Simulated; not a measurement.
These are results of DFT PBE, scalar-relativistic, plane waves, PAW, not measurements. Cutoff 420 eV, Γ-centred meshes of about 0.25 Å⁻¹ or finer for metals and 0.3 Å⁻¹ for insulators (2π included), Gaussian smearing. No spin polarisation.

Relaxed structures of TeO4, with energies over the first row. Coordination counts O atoms around Te (those within 1.25 times the shortest such distance or 1.15 times the sum of covalent radii, 1.27 where that leaves under three).

```
#  form            sites  V (Å³/atom)  coordination  ΔE (meV/atom)
1  P2/c  Te 2e; O 4g, 4g         20.8          Te 6              0
2  P2/c  Te 2e; O 4g, 4g         23.0          Te 6              2
```

A further structure, relaxed alike:

```
CELL_PARAMETERS angstrom
2.76646 -2.73160 0.00000
2.76646 2.73160 0.00000
-1.01263 0.00000 4.77483
ATOMIC_POSITIONS crystal
Te 0.00000 0.00000 0.00000
O 0.10174 0.10174 0.43868
O 0.89826 0.89826 0.56132
O 0.50000 0.00000 0.00000
O 0.00000 0.50000 0.00000
```

Q: Where does it fall in the ranking, and at what energy?

A: It is the lowest, 111 meV/atom below row 1, with space group C2/m (No. 12) and 14.4 Å³/atom. Counting O atoms around Te, this cell and row 1 both have Te 6. This cell holds O–O pairs (shortest 1.38 Å, as in superoxide); row 1 holds Te–Te chains (shortest 3.03 Å). Te has 4 O at 1.94 Å and 2 O at 2.10 Å; O on a site of symmetry m is surrounded by 1 O at 1.38 Å and 1 Te at 2.10 Å; around O on a site of symmetry -1 lie 2 Te at 1.94 Å.

Weakly bound directions are ill-defined at this level, which has no dispersion term (P2/c at 20.8 Å³/atom, P2/c at 23.0 Å³/atom), and this can change margins and order among such cells. These runs have no spin–orbit coupling, which can matter for Te. The further cell has imaginary phonons (to 136i cm⁻¹), so it is a saddle point at this level. A kick in its own cell came back all the same. Other cells relaxed within their symmetry can be saddle points. Some types were kept out of the candidates beforehand, so the set may lack a known form.

Wall times, where recorded: PBE cell relaxation (3 runs, 5 to 10 atoms), 68 to 93 s each on one thread; PBE phonon run, 14 min on 3 threads. They ran on AMD EPYC 7R43 (Zen 3). Launch command of the longest: `dft run input.yaml --threads 3 --pin off --max-ram 7680MiB --backend cpu --events-out ev --progress --plain --runs-dir out`. Each time covers all that its run computed. The hosts were shared, so the times are rough. The program was a development build.
